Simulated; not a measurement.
# Vibrations of species on C(111), part 2 of 3

Aim: bond lengths and vibrational modes of species bound on C(111).

DFT PBE, scalar-relativistic, plane waves, PAW; PAW set soft_1.

So far. Step 2 (Relaxation of the host): The forces vanish by symmetry. Step 3 (Relaxation in the fixed cell: H): The largest force component left on a free atom is 0.23 meV/Å.

## 4. Modes of the chosen sites: H

Only 7 sites are displaced (6 C and 1 H), with their periodic images, and all others stay at rest. This gives the modes that are localised on these sites for less work than the whole matrix.

The input, input.yaml:

```yaml
crystal:
  lattice:
    - [2.5255034167, 2.8881e-06, 0.0]
    - [-1.2627542095, 2.1871486721, 0.0]
    - [0.0, 0.0, 45.6494494224]
  atoms:
    - { symbol: C, position: [0.0, 0.0, 0.1884766944] }
    - { symbol: C, position: [0.3333333333, 0.6666666667, 0.1997696631] }
    - { symbol: C, position: [0.3333333333, 0.6666666667, 0.233630676] }
    - { symbol: C, position: [0.6666666667, 0.3333333333, 0.2449127808] }
    - { symbol: C, position: [0.6666666667, 0.3333333333, 0.2787945502] }
    - { symbol: C, position: [0.0, 0.0, 0.290081918] }
    - { symbol: C, position: [0.0, 0.0, 0.3239703068] }
    - { symbol: C, position: [0.3333333333, 0.6666666667, 0.3352398215] }
    - { symbol: C, position: [0.3333333333, 0.6666666667, 0.3692682084] }
    - { symbol: C, position: [0.6666666667, 0.3333333333, 0.3799508327] }
    - { symbol: H, position: [0.0, 0.0, 0.1643695009] }
    - { symbol: H, position: [0.6666666667, 0.3333333333, 0.4042505287] }
  periodic: [true, true, false]
kpoints:
  mp_grid: { grid: [10, 10, 1] }
hamiltonian:
  xc: pbe
  pseudopotentials: { kind: paw, paw: { folder: soft_1 } }
scf:
  occupations: { method: gaussian, width: 0.03 }
output:
  eigenvalues: true
phonons:
  method: fd
  supercell: [1, 1, 1]
  displaced_sites: [4, 5, 6, 7, 8, 9, 11]
  rigid_motions: translations
```

The run is started by

```sh
$ dft run input.yaml --threads 8 --pin off --max-ram 20480MiB --backend cpu --events-out ev --progress --plain --runs-dir out
```

Numbers of over 12 decimals in the logs are rounded to 6 here.

What it wrote:

```text
[...]
Crystal: 12 atoms, lattice volume = 252.152 Å³
Basis set: ecut = 420 eV, 4983 PW (Γ), exchange–correlation on 36×36×640 points (8 copies of the dense FFT grid, shifted against one another)
Bands: 33, of which v1, the nominal top of the filled ones, is band 21 counted from 1 (20 counted from 0)
Symmetry: 6 space group operations
k-points: 14 of 100 (time reversal used)
[...]
SCF iter   1: F=—  HF=-2544.496291 eV  |F-HF|=—  |Δ(HF+E_count)|=         —  Δρ=7.22e-2  dr2=1.14e1  ethr=3.10e-3  ⟨swp⟩=12.1  Hψ=3844  notcnv=0  defer=10
[...]
SCF iter  13: F=-2540.477254 eV  HF=-2540.477254 eV  |F-HF|=7.14e-11  |Δ(HF+E_count)|=  1.65e-10  Δρ=1.16e-7  dr2=3.75e-11  ethr=1.00e-12  ⟨swp⟩=43.9  Hψ=6027  notcnv=0
SCF 1 converged in 13 iterations: F = -2540.477254 eV  dr2 = 3.75e-11
[...]
Symmetry: 2 space group operations
k-points: 31 of 100 (time reversal used)
[...]
SCF iter   8: F=-2540.477127 eV  HF=-2540.477127 eV  |F-HF|=1.46e-10  |Δ(HF+E_count)|=  1.64e-11  Δρ=6.09e-8  dr2=5.44e-12  ethr=1.00e-12  ⟨swp⟩=9.0  Hψ=5821  notcnv=0
SCF 2 converged in 8 iterations: F = -2540.477127 eV  dr2 = 5.44e-12
[...]
SCF iter   5: F=-2540.477127 eV  HF=-2540.477127 eV  |F-HF|=1.02e-10  |Δ(HF+E_count)|=  8.64e-11  Δρ=1.70e-8  dr2=4.91e-13  ethr=1.00e-12  ⟨swp⟩=8.4  Hψ=5605  notcnv=0
SCF 3 converged in 5 iterations: F = -2540.477127 eV  dr2 = 4.91e-13
[...]
SCF iter   8: F=-2540.477126 eV  HF=-2540.477126 eV  |F-HF|=1.74e-10  |Δ(HF+E_count)|=  1.29e-10  Δρ=5.94e-8  dr2=5.05e-12  ethr=1.00e-12  ⟨swp⟩=9.0  Hψ=5844  notcnv=0
SCF 4 converged in 8 iterations: F = -2540.477126 eV  dr2 = 5.05e-12
[...]
SCF iter   5: F=-2540.477127 eV  HF=-2540.477127 eV  |F-HF|=4.41e-11  |Δ(HF+E_count)|=  7.82e-11  Δρ=1.43e-8  dr2=4.84e-13  ethr=1.00e-12  ⟨swp⟩=7.9  Hψ=4833  notcnv=0
SCF 5 converged in 5 iterations: F = -2540.477127 eV  dr2 = 4.84e-13
[...]
SCF iter   8: F=-2540.477127 eV  HF=-2540.477127 eV  |F-HF|=8.69e-11  |Δ(HF+E_count)|=  4.82e-11  Δρ=5.26e-8  dr2=3.47e-12  ethr=1.00e-12  ⟨swp⟩=9.0  Hψ=5971  notcnv=0
SCF 6 converged in 8 iterations: F = -2540.477127 eV  dr2 = 3.47e-12
[...]
SCF iter   5: F=-2540.477127 eV  HF=-2540.477127 eV  |F-HF|=5.82e-11  |Δ(HF+E_count)|=  2.05e-11  Δρ=1.69e-8  dr2=5.59e-13  ethr=1.00e-12  ⟨swp⟩=8.5  Hψ=5622  notcnv=0
SCF 7 converged in 5 iterations: F = -2540.477127 eV  dr2 = 5.59e-13
[...]
SCF iter   9: F=-2540.477124 eV  HF=-2540.477124 eV  |F-HF|=1.46e-10  |Δ(HF+E_count)|=  9.55e-12  Δρ=1.69e-8  dr2=1.20e-12  ethr=1.00e-12  ⟨swp⟩=8.1  Hψ=5066  notcnv=0
SCF 8 converged in 9 iterations: F = -2540.477124 eV  dr2 = 1.20e-12
[...]
SCF iter   5: F=-2540.477124 eV  HF=-2540.477124 eV  |F-HF|=1.16e-10  |Δ(HF+E_count)|=  5.46e-12  Δρ=1.60e-8  dr2=4.25e-13  ethr=1.00e-12  ⟨swp⟩=8.5  Hψ=5644  notcnv=0
SCF 9 converged in 5 iterations: F = -2540.477124 eV  dr2 = 4.25e-13
[...]
SCF iter   8: F=-2540.477127 eV  HF=-2540.477127 eV  |F-HF|=8.73e-11  |Δ(HF+E_count)|=  1.18e-11  Δρ=6.21e-8  dr2=5.53e-12  ethr=1.00e-12  ⟨swp⟩=9.0  Hψ=5852  notcnv=0
SCF 10 converged in 8 iterations: F = -2540.477127 eV  dr2 = 5.53e-12
[...]
SCF iter   5: F=-2540.477127 eV  HF=-2540.477127 eV  |F-HF|=5.82e-11  |Δ(HF+E_count)|=  1.36e-12  Δρ=1.44e-8  dr2=5.06e-13  ethr=1.00e-12  ⟨swp⟩=7.9  Hψ=4813  notcnv=0
SCF 11 converged in 5 iterations: F = -2540.477127 eV  dr2 = 5.06e-13
[...]
SCF iter   9: F=-2540.477121 eV  HF=-2540.477121 eV  |F-HF|=5.82e-11  |Δ(HF+E_count)|=  7.73e-12  Δρ=2.64e-8  dr2=1.49e-12  ethr=1.00e-12  ⟨swp⟩=8.5  Hψ=5588  notcnv=0
SCF 12 converged in 9 iterations: F = -2540.477121 eV  dr2 = 1.49e-12
[...]
SCF iter   5: F=-2540.477120 eV  HF=-2540.477120 eV  |F-HF|=1.46e-11  |Δ(HF+E_count)|=  7.73e-12  Δρ=1.77e-8  dr2=6.18e-13  ethr=1.00e-12  ⟨swp⟩=7.9  Hψ=6032  notcnv=0
SCF 13 converged in 5 iterations: F = -2540.477120 eV  dr2 = 6.18e-13
[...]
SCF iter   8: F=-2540.477213 eV  HF=-2540.477213 eV  |F-HF|=8.78e-11  |Δ(HF+E_count)|=  4.82e-11  Δρ=3.65e-8  dr2=6.00e-12  ethr=1.00e-12  ⟨swp⟩=8.9  Hψ=5780  notcnv=0
SCF 14 converged in 8 iterations: F = -2540.477213 eV  dr2 = 6.00e-12
[...]
SCF iter   4: F=-2540.477213 eV  HF=-2540.477213 eV  |F-HF|=2.62e-10  |Δ(HF+E_count)|=  2.54e-10  Δρ=3.71e-8  dr2=5.67e-12  ethr=1.00e-12  ⟨swp⟩=8.0  Hψ=6139  notcnv=0
SCF 15 converged in 4 iterations: F = -2540.477213 eV  dr2 = 5.67e-12
SCF converged after 13 iterations
Free energy (F): -2540.477254 eV
[...]
Internal energy: -2540.477254 eV  (E = F + TS)
E sigma→0 (E₀):  -2540.477254 eV
Fermi energy:    -2.182518 eV
[...]
--- Forces (eV/Å), atoms counted from 1 ---
  atom   1  C      0.00000000    -0.00000000     1.05889935
  atom   2  C      0.00000000     0.00000000    -0.88709380
  atom   3  C     -0.00000000     0.00000000    -0.00002770
  atom   4  C      0.00000000     0.00000000     0.00000401
  atom   5  C     -0.00000000    -0.00000000     0.00017205
  atom   6  C      0.00000000    -0.00000000    -0.00022298
  atom   7  C     -0.00000000     0.00000000     0.00004969
  atom   8  C      0.00000000     0.00000000     0.00012368
  atom   9  C     -0.00000000     0.00000000     0.00008849
  atom  10  C      0.00000000     0.00000000     0.00005448
  atom  11  H      0.00000000     0.00000000    -0.17204502
  atom  12  H     -0.00000000    -0.00000000    -0.00000319
  max |Σ_I F_I| component: 9.53e-7 eV/Å
--- Band table (eV; the first three rows and the last of 14) ---
  k-point 0: bands = [... 17 lower, -4.1294, -4.1294, -3.5174, -3.5174, -0.8478 (-0.8480°), -0.7351 (-0.7354°), 0.2936, 0.3608, ... 8 higher]
  k-point 1: bands = [... 17 lower, -4.6330, -4.5083, -4.3624, -3.8656, -0.5971 (-0.5972°), -0.5283 (-0.5284°), 0.5928, 0.6565, ... 8 higher]
  k-point 2: bands = [... 17 lower, -6.2433, -5.3853, -4.9045, -4.6947, 0.0941 (0.0941°), 0.1350 (0.1350°), 1.4772, 1.5394, ... 8 higher]
  k-point 13: bands = [... 17 lower, -8.4763, -8.4204, -8.3523, -7.6416, 3.0019, 3.4009, 3.7810, 4.0930, ... 8 higher]
  ° read free of the cell's end (the report's vacuum.weakly_bound_levels)
--- Phonons: 14 displaced members + reference (amplitude 0.0025 Å, Σ member SCF iterations 92) ---
  symmetry images taken by strict's conditions (phonons.symmetry_images: auto; settled by no image being taken that strict refuses)
  force constants formed among 7 of 12 sites (C 4, C 5, C 6, C 7, C 8, C 9, H 11); the other 5 at rest. The modes move the named sites alone.
  the frequencies, the zero-point energy and the sums are of the block with the acoustic sum rule laid on its rows. Row sums over every site: 5.6e-4 eV/Å² at the most
  transpose residual: 3.0e-4 eV/Å²
  largest component of a force at the reference: 2.2e-4 eV/Å on a named site, 1.1e0 eV/Å on a site at rest
  frequencies among the named sites at Γ of the cell (cm⁻¹): 133.71 133.71 212.68 361.40 361.40 500.85 500.85 605.30 905.64 1134.25 1134.25 1209.52 1209.52 1227.03 1251.92 1251.92 1274.27 1288.85 1300.05 1300.05 2901.40
  unstable modes among the named sites: 0
  frequencies as built, with no sum rule (cm⁻¹): 133.72 133.72 212.69 361.40 361.40 500.85 500.85 605.30 905.64 1134.27 1134.27 1209.52 1209.52 1227.03 1251.92 1251.92 1274.28 1288.85 1300.05 1300.05 2901.40
  zero-point energy: 1.252152 eV/cell   skipped modes (ω ≤ 0): 0
  not written: the harmonic force-constant file, the file of eigenvectors (these modes' are written with the force constants), the density of states and the dispersion, which are of every site
```

Run time: 56 s. Hardware: 8 threads of Intel Xeon at 2.70GHz, shared host; peak memory 0.86 GiB; 6.3 min of CPU time.

The other atoms of the cell are at rest; shares are of the kinetic energy, a minus sign marks an imaginary mode, and where like sites share a mode the one named is one choice of several. Modes of the displaced sites:

```tsv
mode	frequency (cm⁻¹)	share of C (%)	share of H (%)	site with the largest share	its share (%)
1	133.7	98	2	C10	27
2	133.7	98	2	C10	27
3	212.7	98	2	C10	28
4	361.4	99	1	C6	28
5	361.4	99	1	C6	28
6	500.9	100	0	C8	28
7	500.9	100	0	C8	28
8	605.3	98	2	C6	28
9	905.6	99	1	C8	29
10	1134.2	25	75	H12	75
11	1134.2	25	75	H12	75
12	1209.5	99	1	C8	28
13	1209.5	99	1	C8	28
14	1227.0	98	2	C9	50
15	1251.9	96	4	C6	30
16	1251.9	96	4	C6	30
17	1274.3	100	0	C8	29
18	1288.8	100	0	C7	32
19	1300.0	84	16	C10	32
20	1300.0	84	16	C10	32
21	2901.4	7	93	H12	93
```

The same force constants with another mass on the added atoms, against the natural mean mass; listed are the real modes with at least half of their motion on these atoms, followed through small steps of mass, less those that pass through avoided crossings, where the squared overlap of new and old mass-weighted patterns is under 0.8. Modes after a change of mass:

```tsv
substitution	mode	frequency (cm⁻¹)	after (cm⁻¹)	ratio
D for H	10	1134.2	834.4	1.359
D for H	11	1134.2	834.4	1.359
D for H	21	2901.4	2133.6	1.36
```

The highest mode of the block lies at 2901.4 cm⁻¹; the acoustic sum rule moved it by 0.0 cm⁻¹.

## 5. Relaxation in the fixed cell: OH

The slab carries OH. Its plane takes the lattice constant of the bulk relaxed at this level. The lowest layers and the H atoms that close the back face are held, and the other atoms relax. The program lengthens the typed cell of 26.7 Å along the normal to 47.1 Å, as its cut-off of the electrostatics needs, and moves no atom.

System of this step: OH on C(111). The cell holds 13 atoms: 10 C, 2 H and 1 O. Cell: a = 2.526 Å, b = 2.526 Å, c = 47.110 Å, α = 90.0°, β = 90.0°, γ = 120.0°. It derives from C. Vacuum lies along c.

The input, input.yaml:

```yaml
crystal:
  lattice:
    - [2.5255025783, 0.0, 0.0]
    - [-1.2627562914, 2.1871508422, 0.0]
    - [0.0, 0.0, 26.6618066634]
  atoms:
    - { symbol: C, position: [0.0, 0.0, 0.322704] }
    - { symbol: C, position: [0.333333, 0.666667, 0.342039] }
    - { symbol: C, position: [0.333333, 0.666667, 0.400045] }
    - { symbol: C, position: [0.666667, 0.333333, 0.41938] }
    - { symbol: C, position: [0.666667, 0.333333, 0.477387] }
    - { symbol: C, position: [0.0, 0.0, 0.496722] }
    - { symbol: C, position: [0.0, 0.0, 0.554728] }
    - { symbol: C, position: [0.333333, 0.666667, 0.574064] }
    - { symbol: C, position: [0.333333, 0.666667, 0.63207] }
    - { symbol: C, position: [0.666667, 0.333333, 0.651405] }
    - { symbol: H, position: [0.0, 0.0, 0.281428] }
    - { symbol: O, position: [0.666667, 0.333333, 0.703563] }
    - { symbol: H, position: [0.015268, 0.333333, 0.718572] }
  periodic: [true, true, false]
kpoints:
  mp_grid: { grid: [10, 10, 1] }
hamiltonian:
  xc: pbe
  pseudopotentials: { kind: paw, paw: { folder: soft_1 } }
scf:
  occupations: { method: gaussian, width: 0.03 }
output:
  forces: true
  eigenvalues: true
relax:
  adjacent_minimum: "off"
  f_tol: 0.003
  max_steps: 120
  constraints: [{ sites: [0, 1, 10] }]
```

What it wrote:

```text
[...]
Crystal: 13 atoms, lattice volume = 260.220 Å³
Basis set: ecut = 420 eV, 5131 PW (Γ), exchange–correlation on 36×36×640 points (8 copies of the dense FFT grid, shifted against one another)
Bands: 37, of which v1, the nominal top of the filled ones, is band 24 counted from 1 (23 counted from 0)
Symmetry: 1 space group operations
[...]
k-points: 52 of 100 (time reversal used)
[...]
- { symbol: C, position: [-4.570322598912754e-5, -2.425317275349188e-5, 0.281091] }
    - { symbol: C, position: [-0.000103554, 2.0698229151929014e-5, 0.313915] }
    - { symbol: C, position: [0.333172, 0.666743, 0.324869] }
    - { symbol: C, position: [0.331982, 0.667920, 0.357726] }
    - { symbol: C, position: [0.664239, 0.335657, 0.368673] }
    - { symbol: H, position: [0.0, 0.0, 0.159273] }
    - { symbol: O, position: [0.648736, 0.351127, 0.398774] }
    - { symbol: H, position: [-0.137039, 0.136880, 0.405439] }
[key lines of the parts left out:]
SCF converged after 8 iterations
Free energy (F): -3106.694668 eV
Fermi energy:    -2.571955 eV
```

Wall time 99 s (8 threads); peak memory 1 GiB.

Step by step:

```tsv
step	energy less that of the first step (eV)	largest force component (eV/Å)
1	0.0000	1.4970
2	-0.0454	0.7496
3	-0.0687	0.2022
4	-0.0729	0.1323
5	-0.0815	0.4588
6	-0.0988	0.1763
7	-0.0998	0.0062
8	-0.0998	0.0062
9	-0.0998	0.0251
10	-0.0998	0.0017
11	-0.0998	0.0017
```

Relaxation step 9 was tried and not accepted.

The atoms that moved most (Å):

```tsv
atom	dx	dy	dz	length
H13	-0.137	-0.430	-0.058	0.455
O12	-0.068	0.039	0.028	0.083
C10	-0.009	0.005	0.001	0.010
C9	-0.005	0.003	0.000	0.006
```

The largest force component left on a free atom is 1.7 meV/Å.

## 6. Modes of the chosen sites: OH

Only 8 sites are displaced (6 C, 1 O and 1 H), with their periodic images, and all others stay at rest.

The input, input.yaml:

```yaml
crystal:
  lattice:
    - [2.5255025783, 0.0, 0.0]
    - [-1.2627562914, 2.1871508422, 0.0]
    - [0.0, 0.0, 47.1100976241]
  atoms:
    - { symbol: C, position: [0.0, 0.0, 0.1826332802] }
    - { symbol: C, position: [0.333333, 0.666667, 0.1935758606] }
    - { symbol: C, position: [0.3333149413, 0.6666458486, 0.2263867028] }
    - { symbol: C, position: [0.6666483058, 0.3333135707, 0.2373197511] }
    - { symbol: C, position: [0.6666258281, 0.3333022633, 0.2701486415] }
    - { symbol: C, position: [-4.57032e-05, -2.42532e-05, 0.2810906554] }
    - { symbol: C, position: [-0.0001035538, 2.06982e-05, 0.3139154841] }
    - { symbol: C, position: [0.3331719015, 0.666743095, 0.3248685114] }
    - { symbol: C, position: [0.331982025, 0.6679202239, 0.35772583] }
    - { symbol: C, position: [0.6642394673, 0.3356570583, 0.3686728325] }
    - { symbol: H, position: [0.0, 0.0, 0.1592732621] }
    - { symbol: O, position: [0.6487358152, 0.3511273191, 0.3987735985] }
    - { symbol: H, position: [-0.1370385008, 0.1368803626, 0.4054392107] }
  periodic: [true, true, false]
kpoints:
  mp_grid: { grid: [10, 10, 1] }
hamiltonian:
  xc: pbe
  pseudopotentials: { kind: paw, paw: { folder: soft_1 } }
scf:
  occupations: { method: gaussian, width: 0.03 }
output:
  eigenvalues: true
phonons:
  method: fd
  supercell: [1, 1, 1]
  displaced_sites: [4, 5, 6, 7, 8, 9, 11, 12]
  rigid_motions: translations
```

What it wrote:

```text
[...]
Crystal: 13 atoms, lattice volume = 260.220 Å³
Basis set: ecut = 420 eV, 5131 PW (Γ), exchange–correlation on 36×36×640 points (8 copies of the dense FFT grid, shifted against one another)
Bands: 37, of which v1, the nominal top of the filled ones, is band 24 counted from 1 (23 counted from 0)
Symmetry: 1 space group operations
k-points: 52 of 100 (time reversal used)
[...]
k-point 51: bands = [... 20 lower, -8.0989, -7.3769, -7.2649, -4.9637, 0.7648, 1.1166, 1.3451, 2.0926, ... 9 higher]
  ° read free of the cell's end (the report's vacuum.weakly_bound_levels)
[...]
transpose residual: 5.6e-4 eV/Å²
[...]
unstable modes among the named sites: 0
[...]
zero-point energy: 1.342163 eV/cell   skipped modes (ω ≤ 0): 0
[...]
[key lines of the parts left out:]
SCF converged after 13 iterations
Free energy (F): -3106.694668 eV
Fermi energy:    -2.571950 eV
```

Wall time 4.6 min (8 threads); peak memory 1.1 GiB.

The other atoms of the cell are at rest; shares are of the kinetic energy, a minus sign marks an imaginary mode, and where like sites share a mode the one named is one choice of several. Modes of the displaced sites:

```tsv
mode	frequency (cm⁻¹)	share of C (%)	share of O (%)	share of H (%)	site with the largest share	its share (%)
1	110.4	62	35	4	O12	35
2	112.2	65	32	2	O12	32
3	179.9	68	31	2	O12	31
4	264.8	45	28	27	O12	28
5	301.2	63	34	3	O12	34
6	365.9	53	2	45	H13	45
7	417.9	42	34	25	O12	34
8	421.7	74	22	4	O12	22
9	497.8	99	1	0	C8	26
10	504.1	97	2	1	C8	24
11	534.9	77	22	1	C6	24
12	842.5	84	15	0	C5	28
13	1052.5	75	25	0	C9	33
14	1196.2	100	0	0	C7	25
15	1200.7	98	0	2	C7	26
16	1230.3	100	0	0	C5	30
17	1233.2	97	0	3	C5	27
18	1268.7	97	1	1	C5	26
19	1271.0	100	0	0	C8	25
20	1272.2	98	0	1	C8	21
21	1288.7	98	1	1	C8	26
22	1294.9	96	3	1	C10	29
23	1514.0	12	5	83	H13	83
24	3274.7	0	6	94	H13	94
```

The same force constants with another mass on the added atoms, against the natural mean mass; listed are the real modes with at least half of their motion on these atoms, followed through small steps of mass, less those that pass through avoided crossings, where the squared overlap of new and old mass-weighted patterns is under 0.8. Modes after a change of mass:

```tsv
substitution	mode	frequency (cm⁻¹)	after (cm⁻¹)	ratio
D for H	24	3274.7	2385.6	1.373
```

The highest mode of the block lies at 3274.7 cm⁻¹; the acoustic sum rule moved it by 0.0 cm⁻¹.

[end of part 2 of 3]

[Logs are printed without paths, hosts, clocks, repeated set-up lines and the standing remarks that a program may print on its own settings, such as how far it seeks lower states.]

[Hosts, paths, dates, database ids (printed as entryN), source tags and the programs' standing remarks are cut or masked in the printed files.]
